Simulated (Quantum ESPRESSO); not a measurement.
# AgAu (Fd-3m) in Quantum ESPRESSO: notebook, part 2 of 2

Quantum ESPRESSO 7.5.

## 3. Real-space fields, PBEsol+rVV10

Input file pw.in:

```
&CONTROL
  calculation = 'scf'
  prefix = 'pwscf'
  outdir = './tmp'
  pseudo_dir = './pseudo'
  tprnfor = .true.
  tstress = .true.
  disk_io = 'low'
/
&SYSTEM
  ibrav = 0
  nat = 4
  ntyp = 2
  ecutwfc = 82
  nbnd = 50
  input_dft = 'sla+pw+psx+psc+vv10'
  occupations = 'smearing'
  smearing = 'fd'
  degauss = 0.00367493
/
&ELECTRONS
  conv_thr = 8d-10
  electron_maxstep = 120
  mixing_beta = 0.5
/
ATOMIC_SPECIES
Ag   107.8682 Ag.upf
Au   196.9666 Au.upf
CELL_PARAMETERS angstrom
   0.0000000000    2.8337071700    2.8337071700
   2.8337071700    0.0000000000    2.8337071700
   2.8337071700    2.8337071700    0.0000000000
ATOMIC_POSITIONS crystal
Ag     0.5000000000    0.5000000000    0.5000000000
Ag     0.7500000000    0.7500000000    0.7500000000
Au     0.0000000000    0.0000000000    0.0000000000
Au     0.2500000000    0.2500000000    0.2500000000
K_POINTS automatic
8 8 8 0 0 0
```

Input file pp_density.in:

```
&INPUTPP
  prefix = 'pwscf'
  outdir = './tmp'
  filplot = 'density.dat'
  plot_num = 0
/
&PLOT
  nfile = 1
  filepp(1) = 'density.dat'
  iflag = 3
  output_format = 6
  fileout = 'density.cube'
/
```

Input file pp_potential.in:

```
&INPUTPP
  prefix = 'pwscf'
  outdir = './tmp'
  filplot = 'potential.dat'
  plot_num = 11
/
&PLOT
  nfile = 1
  filepp(1) = 'potential.dat'
  iflag = 3
  output_format = 6
  fileout = 'potential.cube'
/
```

Input file pp_elf.in:

```
&INPUTPP
  prefix = 'pwscf'
  outdir = './tmp'
  filplot = 'elf.dat'
  plot_num = 8
/
&PLOT
  nfile = 1
  filepp(1) = 'elf.dat'
  iflag = 3
  output_format = 6
  fileout = 'elf.cube'
/
```

Input file pp_potential_ks.in:

```
&INPUTPP
  prefix = 'pwscf'
  outdir = './tmp'
  filplot = 'potential_ks.dat'
  plot_num = 1
/
&PLOT
  nfile = 1
  filepp(1) = 'potential_ks.dat'
  iflag = 3
  output_format = 6
  fileout = 'potential_ks.cube'
/
```

Potentials or basis: PseudoDojo 0.5 SR PBE standard.

The run is started by

```
$ OMP_NUM_THREADS=1 pw.x -in pw.in > pw.out
$ OMP_NUM_THREADS=1 pp.x -in pp_density.in > pp_density.out
$ OMP_NUM_THREADS=1 pp.x -in pp_potential.in > pp_potential.out
$ OMP_NUM_THREADS=1 pp.x -in pp_elf.in > pp_elf.out
$ OMP_NUM_THREADS=1 pp.x -in pp_potential_ks.in > pp_potential_ks.out
```

pw.out:

```text
This program is part of the open-source Quantum ESPRESSO suite
     for quantum simulation of materials; please cite
         "P. Giannozzi et al., J. Phys.:Condens. Matter 21 395502 (2009);
         "P. Giannozzi et al., J. Phys.:Condens. Matter 29 465901 (2017);
         "P. Giannozzi et al., J. Chem. Phys. 152 154105 (2020);
     in publications or presentations arising from this work. More details at

     IMPORTANT: XC functional enforced from input :
     Exchange-correlation= SLA+PW+PSX+PSC+VV10
                           (   1   4  10   8  26   0   0)
     Any further DFT definition will be discarded
     Please, verify this is what you really want

     Message from routine setup:
     using ibrav=0 with symmetry is DISCOURAGED, use correct ibrav instead

     G-vector sticks info
     --------------------
     sticks:   dense  smooth     PW     G-vecs:    dense   smooth      PW
     Sum        1285    1285    379                30827    30827    4909

[... 475 lines left out ...]
    24.6174  24.6174  24.7434  24.7434  26.2934  26.2934  26.5914  26.5914
    28.2673  28.2673  28.9789  28.9789  29.5684  29.5684  30.1773  30.1773
    41.8130  41.8130  42.6117  42.6117  46.6435  46.6435  46.6902  46.6902
    48.8650  48.8650

     the Fermi energy is    31.7353 ev

!    total energy              =   -1210.35853466 Ry
     estimated scf accuracy    <          1.4E-11 Ry
     smearing contrib. (-TS)   =      -0.00016668 Ry
     internal energy E=F+TS    =   -1210.35836798 Ry

     The total energy is F=E-TS. E is the sum of the following terms:
     one-electron contribution =    -213.73228946 Ry
     hartree contribution      =     181.33341558 Ry
     xc contribution           =    -196.61097205 Ry
     ewald contribution        =    -981.34852204 Ry

     convergence has been achieved in   9 iterations

     Forces acting on atoms (cartesian axes, Ry/au):

     atom    1 type  1   force =    -0.00000000   -0.00000000   -0.00000000
     atom    2 type  1   force =    -0.00000000    0.00000000   -0.00000000
     atom    3 type  2   force =    -0.00000000    0.00000000    0.00000000
     atom    4 type  2   force =     0.00000000    0.00000000   -0.00000000

     Total force =     0.000000     Total SCF correction =     0.000000

     Computing stress (Cartesian axis) and pressure

          total   stress  (Ry/bohr**3)                   (kbar)     P=     1617.70
   0.01099689   0.00000000   0.00000000         1617.70        0.00        0.00
   0.00000000   0.01099689   0.00000000            0.00     1617.70        0.00
   0.00000000   0.00000000   0.01099689            0.00        0.00     1617.70

=------------------------------------------------------------------------------=
   JOB DONE.
=------------------------------------------------------------------------------=
```

pp_density.out:

```text
This program is part of the open-source Quantum ESPRESSO suite
     for quantum simulation of materials; please cite
         "P. Giannozzi et al., J. Phys.:Condens. Matter 21 395502 (2009);
         "P. Giannozzi et al., J. Phys.:Condens. Matter 29 465901 (2017);
         "P. Giannozzi et al., J. Chem. Phys. 152 154105 (2020);
     in publications or presentations arising from this work. More details at

     IMPORTANT: XC functional enforced from input :
     Exchange-correlation= PBESOL-VV10
                           (   0   0   3   4  26   0   0)
     Any further DFT definition will be discarded
     Please, verify this is what you really want

     G-vector sticks info
     --------------------
     sticks:   dense  smooth     PW     G-vecs:    dense   smooth      PW
     Sum        1285    1285    379                30827    30827    4909

     Using Slab Decomposition

Carrying out rVV10 run using the following parameters:
Nqs =      20    Nr_points =    1024   r_max =   100.000
b_value =  6.30000    beta =  0.00901
     q_mesh =  0.00010000  0.00030000  0.00058939  0.00100810
               0.00161396  0.00249058  0.00375900  0.00559430
               0.00824984  0.01209221  0.01765183  0.02569619
               0.03733578  0.05417739  0.07854596  0.11380545
               0.16482331  0.23864234  0.34545298  0.50000000

Gradients computed in Reciprocal space

     Calling punch_plot, plot_num =   0
     Writing data to file  density.dat
     Reading data from file  density.dat

     Writing data to be plotted to file density.cube
     Plot Type: 3D                     Output format: Gaussian cube

=------------------------------------------------------------------------------=
   JOB DONE.
=------------------------------------------------------------------------------=
```

pp_potential.out:

```text
This program is part of the open-source Quantum ESPRESSO suite
     for quantum simulation of materials; please cite
         "P. Giannozzi et al., J. Phys.:Condens. Matter 21 395502 (2009);
         "P. Giannozzi et al., J. Phys.:Condens. Matter 29 465901 (2017);
         "P. Giannozzi et al., J. Chem. Phys. 152 154105 (2020);
     in publications or presentations arising from this work. More details at

     IMPORTANT: XC functional enforced from input :
     Exchange-correlation= PBESOL-VV10
                           (   0   0   3   4  26   0   0)
     Any further DFT definition will be discarded
     Please, verify this is what you really want

     G-vector sticks info
     --------------------
     sticks:   dense  smooth     PW     G-vecs:    dense   smooth      PW
     Sum        1285    1285    379                30827    30827    4909

     Using Slab Decomposition

Carrying out rVV10 run using the following parameters:
Nqs =      20    Nr_points =    1024   r_max =   100.000
b_value =  6.30000    beta =  0.00901
     q_mesh =  0.00010000  0.00030000  0.00058939  0.00100810
               0.00161396  0.00249058  0.00375900  0.00559430
               0.00824984  0.01209221  0.01765183  0.02569619
               0.03733578  0.05417739  0.07854596  0.11380545
               0.16482331  0.23864234  0.34545298  0.50000000

Gradients computed in Reciprocal space

     Calling punch_plot, plot_num =  11
     Writing data to file  potential.dat
     Reading data from file  potential.dat

     Writing data to be plotted to file potential.cube
     Plot Type: 3D                     Output format: Gaussian cube

=------------------------------------------------------------------------------=
   JOB DONE.
=------------------------------------------------------------------------------=
```

Wall time 51 s (1 thread of AMD EPYC 9R45 (Zen 5), shared host); peak memory 0.23 GiB.

What came out:

| Property | Result |
| --- | --- |
| Free energy | -16467.7668 eV |
| Pressure | 161.8 GPa |
| Band gap on the k mesh | none (metal or under the smearing width) |

Caveat: the potentials were made for another functional, which shifts forces and pressure; rVV10's parameter b was fitted to another functional; the pressure on the cell as given is tens of GPa; pairwise dispersion overbinds metals, which lowers pressure and volume. Spin-orbit coupling is left out, which matters for the levels of Au.

## 4. For comparison

An earlier run on the cell as given: functional PBE; potentials or basis SSSP 1.3 efficiency PBE; cutoff 816 eV; density cutoff 3265 eV; k mesh 8 × 8 × 8; occupations fermi-dirac, width 0.05 eV; no spin polarisation.

- Pressure: 185.9 GPa
- Band gap on the k mesh: none (metal or under the smearing width)

## 5. The runs side by side

| task | level | potentials or basis | cutoff (eV) | smearing | dos occupations | rVV10 parameter b | gap on the mesh (eV) | pressure (GPa) |
| --- | --- | --- | --- | --- | --- | --- | --- | --- |
| projected density of states | WC | GBRV 1.5 PBE | 612 | methfessel-paxton 0.136 eV | tetrahedra_opt | - | none | 176.8 |
| real-space fields | PBEsol+rVV10 | PseudoDojo 0.5 SR PBE standard | 1116 | fermi-dirac 0.05 eV | - | 6.3 | none | 161.8 |
| single point | PBE | SSSP 1.3 efficiency PBE | 816 | fermi-dirac 0.05 eV | - | - | none | 185.9 |

Alike in all rows: no spin polarisation; cell as given; k mesh 8 × 8 × 8.

Caveats: the pressure on the cell as given is tens of GPa; the potentials were made for another functional, which shifts forces and pressure (some runs); rVV10's parameter b was fitted to another functional (some runs); pairwise dispersion overbinds metals, which lowers pressure and volume (some runs).

Total energies depend on the potentials used, so only differences within one code and one set of settings carry meaning.
